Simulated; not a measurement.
Ga2SbAs as one 8-atom ordering (Cm) on the zincblende lattice, relaxed with r2SCAN. Space group Cm (No. 8), monoclinic; a = 13.814 Å, b = 4.178 Å, c = 7.228 Å, β = 100.1° in the conventional setting, 25.67 Å³ an atom. Around As lie 4 Ga at 2.47–2.50 Å; around Sb lie 4 Ga at 2.62–2.64 Å; around As lie 4 Ga at 2.45–2.50 Å; around Sb lie 4 Ga at 2.62–2.65 Å; around Ga lie 2 As at 2.50 Å and 2 Sb at 2.63–2.64 Å; around Ga lie 2 As at 2.47 Å and 2 Sb at 2.62 Å; around Ga lie 3 As at 2.47–2.50 Å and 1 Sb at 2.65 Å; around Ga lie 1 As at 2.45 Å and 3 Sb at 2.62–2.64 Å.

```xyz
8
Lattice="6.9070 -2.0892 -0.0054 6.9070 2.0892 -0.0054 -1.2614 0.0000 7.1171" Properties=species:S:1:pos:R:3 pbc="T T T"
As    0.0054    0.0000    0.0494
Sb    6.2674    0.0000    3.5232
As   10.0209    0.0000    1.7191
Sb    2.5295    0.0000    5.3710
Ga    5.1090    0.0000    5.9001
Ga   12.4651    0.0000    2.1070
Ga    2.4271    0.0000    0.5298
Ga    8.8782    0.0000    3.8901
```

The questions ask for values computed with a plane-wave code on this geometry. These are computed values for a non-magnetic cell that may be hypothetical; none is a measurement.

Given (6×6×4 mesh): PBE gives an indirect gap of 0.007 eV, from Γ–M₂ (0.10 of the way from Γ) to Γ; the least direct gap is 0.010 eV at Γ. (With 0.02 eV of smearing so small a gap leaves both edges partly filled, and it could close between the points sampled.) Least and direct gap differ so little that the kind isn't settled.

Q: What does PBE+SOC give for the gap (6×6×4 mesh)?

A: With PBE+SOC the valence top lies at Γ–M₂ (0.10 of the way from Γ) and the conduction bottom at Γ, 0.04 eV higher; the smallest vertical gap, at Γ, is 0.10 eV. (This is within a few times the smearing of 0.02 eV, so the filling near the edges can be smeared.) The gap differs by +0.03 eV from PBE's.

Q: How does the gap change from PBE to r2SCAN (6×6×4)?

A: The r2SCAN gap is direct at Γ: 0.41 eV. The gap differs by +0.40 eV from PBE's.

Q: What does HSE06 give for the gap (4×4×2 mesh)?

A: The HSE06 gap is direct at Γ: 0.79 eV. The gap differs by +0.78 eV from PBE's.

Only the levels marked +SOC include spin-orbit coupling.

The meshes of the hybrids are coarse, so their gaps aren't converged to the digits shown.

Gaps under 0.1 eV (PBE, PBE+SOC) can't be told from a closed one: the bands may be in normal order or already inverted, which a gap's size doesn't show.

Time and hardware: 6 timed runs behind this (inputs of 8 atoms) took 47 s to 3.8 min of wall time each (median 98 s), on 2 threads of AMD EPYC 7R13 (Zen 3), plus one NVIDIA H100 GPU for 2 of the runs. Among them: PBE band structure, 47 s on 2 threads; r2SCAN single point, 54 s on 2 threads; PBE relaxation, 2.3 min on 2 threads; HSE06 single point, 2.8 min on one NVIDIA H100 GPU, with 2 threads; r2SCAN relaxation, 3.8 min on 2 threads. Launch command of the longest: `dft run input.yaml --threads 2 --pin off --max-ram 29491MiB --backend cpu --events-out ev --progress --plain --runs-dir out`. This isn't a like-for-like benchmark. The hosts were shared, so the times are rough. The program was a development build.
